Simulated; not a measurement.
# LaCuSeO, a strained cell with displaced atoms

```xyz
8
Lattice="3.9575 -0.0477 0.0474 -0.0477 3.9976 0.0789 0.1026 0.1706 8.8766" Properties=species:S:1:pos:R:3 pbc="T T T"
Cu    0.8212    3.1472    4.4011
Cu    3.0396    0.9884    4.6144
La    1.0779    1.0315    1.2546
La    3.0077    3.1352    7.7223
Se    1.1668    1.0490    5.9871
Se    2.9635    3.0866    3.1037
O     1.0037    2.9636    0.0924
O     3.0908    1.1667    8.8730
```

Level: r2SCAN, with U_eff = 6.99 eV on Cu d (all-electron-ortho-atomic projectors), collinear spin; 500 eV; 5×5×2 Γ-centred mesh; fermi-dirac occupations (width 0.1112 eV); the program, fixed geometry.

The state carries no moments; the state need not be the lowest.

Problem. Which atom feels the largest force, and which way?

Solution. The largest is on Se6: 1.33 eV/Å, components (-0.70, -0.36, -1.08). It makes 155° with the line to a nearest neighbour, Cu1 at 2.26 Å, pointing away from it.

Problem. What is the band gap?

Solution. The gap on the k mesh is 2.50 eV; the mesh may miss the band edges, so the true gap of this level can be smaller.

Problem. How is the charge shared?

Solution. Bader charges in e: La +2.03, Cu +0.30, Se -1.00, O -1.33. In the mean La gives up most and O takes most.

Problem. What is the character of the valence top and the conduction bottom?

Solution. Within 0.7 eV of the edges, the states project mainly on Se p (69 %) and Cu d (18 %) below the gap and on La d (40 %) and La f (28 %) above it.

Problem. Is the cell too large or too small?

Solution. The pressure is 7.4 GPa (compression positive), so with the atoms held at these fractions the cell would first expand; the forces are large, so a full relaxation may end otherwise. The principal stresses 4.2, 7.1, 11.0 GPa differ, so its shape would change too.

Origin: a strained cell with displaced atoms, so it need not be a known compound. Caveats: the input typed no starting moments; an odd or shifted mesh can miss the band edges, so this level's true gap may be smaller.

Time and hardware: the run behind this (8 atoms in its input) took 1.7 min (wall time) on one thread (processor not recorded). The program was a development build.
